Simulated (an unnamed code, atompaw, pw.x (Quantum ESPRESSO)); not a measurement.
From atom to crystal: PAW (atompaw) potential for cerium

```
Element                 : cerium
Generator               : atompaw 4.2.0.5
Type                    : PAW
Functional              : PBE
Relativity              : scalar-relativistic
Frozen core             : [Kr] 4d10
Valence charge          : 12
Reference configuration : 4f1 5s2 5p6 5d1 6s2 6p0
Partial waves           : 5s (bound); 6s (bound); 5p (bound); 6p (bound, empty); 5d (bound); 5d channel at 1.6 Ry; 4f (bound); 4f channel at -0.05 Ry
Local potential         : bessel scheme, radius 2.05 bohr
Core correction         : smooth core density matched at 2.60 bohr
Augmentation charge     : besselshape compensation charge, radius 2.60 bohr; PAW radius 2.75 bohr; waves and projectors: bloechl
```

Atomic tests: cutoffs needed: 25 Ry and 35 Ry (the cutoffs (Ry, on a coarse ladder) from which the occupation-weighted sum of valence levels, in a spherical-Bessel basis at the reference potential, stays within 10 and 1 mRy of its value at 400 Ry); ghost test: no extra level below or beside the all-electron valence levels (s, p, d, f tested) (spherical-Bessel basis up to 400 Ry, 20 bohr box); lowest eigenvalue of the overlap operator: 0.40 (s channel).

Crystal test: sc Ce in pw.x 7.5, no spin, 11³ k-points, Fermi–Dirac smearing 0.01 Ry, cutoffs 45/450 Ry. The reference is all-electron LAPW (unnamed code) with the same functional, mesh and smearing; V0 and B0 come from Birch–Murnaghan fits to the pressures at five volumes. Errors are pseudo minus all-electron; Δ is the rms difference of the E(V) curves that follow from these fits, minima aligned, over ±6 % about the mean V0. Mesh and smearing are coarse, so the numbers serve the comparison and aren't converged zero-temperature values; the lattice is a test structure that the element need not adopt. Spin polarisation and strong correlation are left out, which matters for this element.

```csv
V (Å³/atom),P all-electron (GPa),P pseudo (GPa)
24.139,2.01,2.24
24.774,0.71,0.90
25.409,-0.37,-0.19
26.044,-1.28,-1.13
26.679,-2.06,-1.94
```

All-electron: a0 = 2.931 Å (V0 = 25.18 Å³/atom), B0 = 42.0 GPa.

Pseudopotential: mean pressure error (GPa): +0.17; a0 (Å): 2.935; a0 error (%): +0.14; B0 error (%): +0.1; Δ (meV/atom): 1.0.

Q: At the middle volume, how do free energy and pressure move when the wave cutoff is lowered (ecutrho held at 450 Ry)?

A:

| cutoff (Ry) | shift of F (meV/atom) | shift of P (GPa) |
| --- | --- | --- |
| 20 | +97.7 | -3.64 |
| 27 | +14.4 | -0.58 |
| 36 | +1.2 | -0.05 |

Input at the middle volume:

```
&control
  calculation='scf', prefix='x', pseudo_dir='./', outdir='./tmp', tstress=.true., disk_io='none'
/
&system
  ibrav=0, nat=1, ntyp=1, ecutwfc=45, ecutrho=450, nbnd=14,
  occupations='smearing', smearing='fd', degauss=0.01
/
&electrons
  conv_thr=1e-09, mixing_beta=0.4, electron_maxstep=70
/
ATOMIC_SPECIES
Ce 1.0 Ce.UPF
CELL_PARAMETERS angstrom
  2.93987721 0.00000000 0.00000000
  0.00000000 2.93987721 0.00000000
  0.00000000 0.00000000 2.93987721
ATOMIC_POSITIONS crystal
Ce 0.0000 0.0000 0.0000
K_POINTS automatic
11 11 11 0 0 0
```

```bash
pw.x < Ce.scf.in > Ce.scf.out
```

Lines of the output:

```
Message from routine setup:
     using ibrav=0 with symmetry is DISCOURAGED, use correct ibrav instead
     lattice parameter (alat)  =       5.5556  a.u.
     unit-cell volume          =     171.4684 (a.u.)^3
     number of electrons       =        12.00
     number of Kohn-Sham states=           14
     kinetic-energy cutoff     =      45.0000  Ry
     charge density cutoff     =     450.0000  Ry
     scf convergence threshold =      1.0E-09
     Exchange-correlation= SLA PW PBX PBC
     number of k points=    56  Fermi-Dirac smearing, width (Ry)=  0.0100
     iteration #  1     ecut=    45.00 Ry     beta= 0.40
     total energy              =    -481.96113394 Ry
     estimated scf accuracy    <       0.12777213 Ry
     iteration #  2     ecut=    45.00 Ry     beta= 0.40
     total energy              =    -481.94635070 Ry
     estimated scf accuracy    <       0.22218139 Ry
     iteration #  3     ecut=    45.00 Ry     beta= 0.40
     total energy              =    -482.01633321 Ry
     estimated scf accuracy    <       0.02291800 Ry
     iteration #  4     ecut=    45.00 Ry     beta= 0.40
     total energy              =    -482.02142690 Ry
     estimated scf accuracy    <       0.00022885 Ry
     iteration #  5     ecut=    45.00 Ry     beta= 0.40
     total energy              =    -482.02145819 Ry
     estimated scf accuracy    <       0.00037267 Ry
     iteration #  6     ecut=    45.00 Ry     beta= 0.40
     total energy              =    -482.02152511 Ry
     estimated scf accuracy    <       0.00003640 Ry
     iteration #  7     ecut=    45.00 Ry     beta= 0.40
     total energy              =    -482.02154341 Ry
     estimated scf accuracy    <       0.00001735 Ry
     iteration #  8     ecut=    45.00 Ry     beta= 0.40
     total energy              =    -482.02154378 Ry
     estimated scf accuracy    <       0.00000291 Ry
     iteration #  9     ecut=    45.00 Ry     beta= 0.40
     total energy              =    -482.02154345 Ry
     estimated scf accuracy    <       0.00000093 Ry
     iteration # 10     ecut=    45.00 Ry     beta= 0.40
     total energy              =    -482.02154372 Ry
     estimated scf accuracy    <       0.00000009 Ry
     iteration # 11     ecut=    45.00 Ry     beta= 0.40
     total energy              =    -482.02154371 Ry
     estimated scf accuracy    <       0.00000003 Ry
     iteration # 12     ecut=    45.00 Ry     beta= 0.40
     the Fermi energy is    16.1966 ev
!    total energy              =    -482.02154372 Ry
     estimated scf accuracy    <          5.4E-11 Ry
     smearing contrib. (-TS)   =      -0.01535535 Ry
     convergence has been achieved in  12 iterations
          total   stress  (Ry/bohr**3)                   (kbar)     P=       -1.94
     Message from routine punch:
     Nothing written, as per user request (disk_io='none')
```

The 8 pw.x runs together took about 8.8 min on one core of a shared server CPU.
